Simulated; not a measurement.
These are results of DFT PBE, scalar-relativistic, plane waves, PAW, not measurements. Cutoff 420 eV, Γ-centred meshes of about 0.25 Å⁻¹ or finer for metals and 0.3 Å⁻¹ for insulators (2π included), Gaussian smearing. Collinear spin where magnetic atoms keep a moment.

Relaxed structures of Cu₂S₃, with energies over the first row. Coordination counts S atoms around Cu (those within 1.25 times the shortest such distance or 1.15 times the sum of covalent radii).

```json
{"#": "1", "form": "R-3m", "sites": "Cu 6c; S 6c, 3a", "V (Å³/atom)": "16.3", "coordination": "Cu 6", "ΔE (meV/atom)": "0", "moments": "no moments"}
{"#": "2", "form": "Pn-3m", "sites": "Cu 4b; S 6d", "V (Å³/atom)": "17.8", "coordination": "Cu 6", "ΔE (meV/atom)": "242", "moments": "no moments"}
```

A further structure, relaxed alike (no moments):

```cif
data_structure
_symmetry_space_group_name_H-M 'P-3m1'
_symmetry_Int_Tables_number 164
_cell_length_a 3.4427
_cell_length_b 3.4427
_cell_length_c 8.1540
_cell_angle_alpha 90.000
_cell_angle_beta 90.000
_cell_angle_gamma 120.000
_cell_volume 83.69
loop_
_atom_site_label
_atom_site_type_symbol
_atom_site_symmetry_multiplicity
_atom_site_Wyckoff_symbol
_atom_site_fract_x
_atom_site_fract_y
_atom_site_fract_z
_atom_site_occupancy
Cu1 Cu 2 d 0.33333 0.66667 0.31565 1
S1 S 1 b 0.00000 0.00000 0.50000 1
S2 S 2 d 0.33333 0.66667 0.82322 1
```

Task: Where does it fall in the ranking, and at what energy?

Result: It falls between rows 1 and 2, 147 meV/atom above row 1, with space group P-3m1 (No. 164) and 16.7 Å³/atom. Counting S atoms around Cu, this cell and row 1 both have Cu 6. Row 1 holds S–S pairs (shortest 2.06 Å); in this cell the shortest S–S distance is 3.30 Å. Cu has 3 S at 2.29 Å and 3 S at 2.49 Å; around S on a site of symmetry -3m lie 6 Cu at 2.49 Å; S on a site of symmetry 3m is surrounded by 3 Cu at 2.29 Å.

Weakly bound directions are ill-defined at this level, which has no dispersion term (P-3m1), and this can change margins and order among such cells. No Hubbard U is applied to the 3d shell of Cu. Trial moments fell under 0.15 μB along the way in P-3m1 and Pn-3m; another start might hold them. With atoms moved at random, row 1 came back. Row 2 and the further cell had no clear such test and can be saddle points.

Wall-clock times, where recorded: PBE cell relaxation (5 runs, 5 to 10 atoms), 39 s to 1.9 min each on one thread; PBE phonon run, 13 min on 3 threads. They ran on Arm Neoverse V1. Launch command of the longest: `dft run input.yaml --threads 3 --pin off --max-ram 7680MiB --backend cpu --events-out ev --progress --plain --runs-dir out`. This isn't a like-for-like benchmark. The hosts were shared, so the times are rough. The program was a development build.
